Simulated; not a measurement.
Guessed and relaxed cells of Si2Sn

This trial cell of Si2Sn was written down by chemical analogy (P-3m1, No. 164). Its size is a guess.

start.cif

```cif
data_structure
_symmetry_space_group_name_H-M 'P 1'
_symmetry_Int_Tables_number 1
_cell_length_a 4.0900
_cell_length_b 4.0900
_cell_length_c 10.0200
_cell_angle_alpha 90.000
_cell_angle_beta 90.000
_cell_angle_gamma 120.000
_cell_volume 145.16
loop_
_atom_site_label
_atom_site_type_symbol
_atom_site_fract_x
_atom_site_fract_y
_atom_site_fract_z
_atom_site_occupancy
Si1 Si 0.66667 0.33333 0.20830 1
Si2 Si 0.00000 0.00000 0.12500 1
Si3 Si 0.33333 0.66667 0.79170 1
Si4 Si 0.00000 0.00000 0.87500 1
Sn1 Sn 0.33333 0.66667 0.54170 1
Sn2 Sn 0.66667 0.33333 0.45830 1
```

The calculation used DFT PBE, scalar-relativistic, plane waves, PAW. Cutoff 420 eV, Gaussian smearing, Γ-centred meshes. Cell and atoms relax first on a coarse mesh, the cell is then made exact in the group found at 0.06 to 0.08 Å, and last on a converged mesh; the steps can't lower the symmetry of their start. No spin polarisation.

end.cif

```cif
data_structure
_symmetry_space_group_name_H-M 'P 1'
_symmetry_Int_Tables_number 1
_cell_length_a 4.0297
_cell_length_b 4.0297
_cell_length_c 10.5242
_cell_angle_alpha 90.000
_cell_angle_beta 90.000
_cell_angle_gamma 120.000
_cell_volume 148.00
loop_
_atom_site_label
_atom_site_type_symbol
_atom_site_fract_x
_atom_site_fract_y
_atom_site_fract_z
_atom_site_occupancy
Si1 Si 0.66667 0.33333 0.17905 1
Si2 Si 0.00000 0.00000 0.11278 1
Si3 Si 0.33333 0.66667 0.82095 1
Si4 Si 0.00000 0.00000 0.88722 1
Sn1 Sn 0.33333 0.66667 0.57143 1
Sn2 Sn 0.66667 0.33333 0.42857 1
```

The symmetry stays P-3m1 (No. 164). The volume per atom grows by 2.0 %, from 24.2 to 24.7 Å³. The shortest distance goes from 2.50 Å (Si–Sn, Si–Si and Sn–Sn) to 2.37 Å (Si–Si).

```yaml
Volume_per_atom: 24.67 Å³
Density: 3.92 g/cm³
Energy_over_the_elements: +0.20 eV/atom
Gap_on_the_12×12×4_mesh_of_the_6-atom_cell: 0 eV (a metal)
```

Energies over the elements count from the elements' standard structures at the same level, with no fitted energy shifts. The references include grey tin. The separate elements lie lower, so it is unstable against them.

The last run used Gaussian smearing of 0.10 eV. A later test with randomly moved atoms came back to the same energy, though modes that don't fit the test's cell weren't probed. Another cell of the same search, in Imma, lies 74 meV/atom lower, so this cell isn't the stable form at this level.

Time and hardware: 3 of the runs behind this (PBE cell relaxation; inputs of 6 atoms) took 11 s to 2.6 min of wall time each, on one thread of Intel Xeon Platinum 8488C (Sapphire Rapids). Launch command: `dft run input.yaml --threads 1 --pin off --max-ram 2560MiB --backend cpu --events-out ev --progress --plain --runs-dir out`. The hosts were shared with other jobs. The program was a development build.
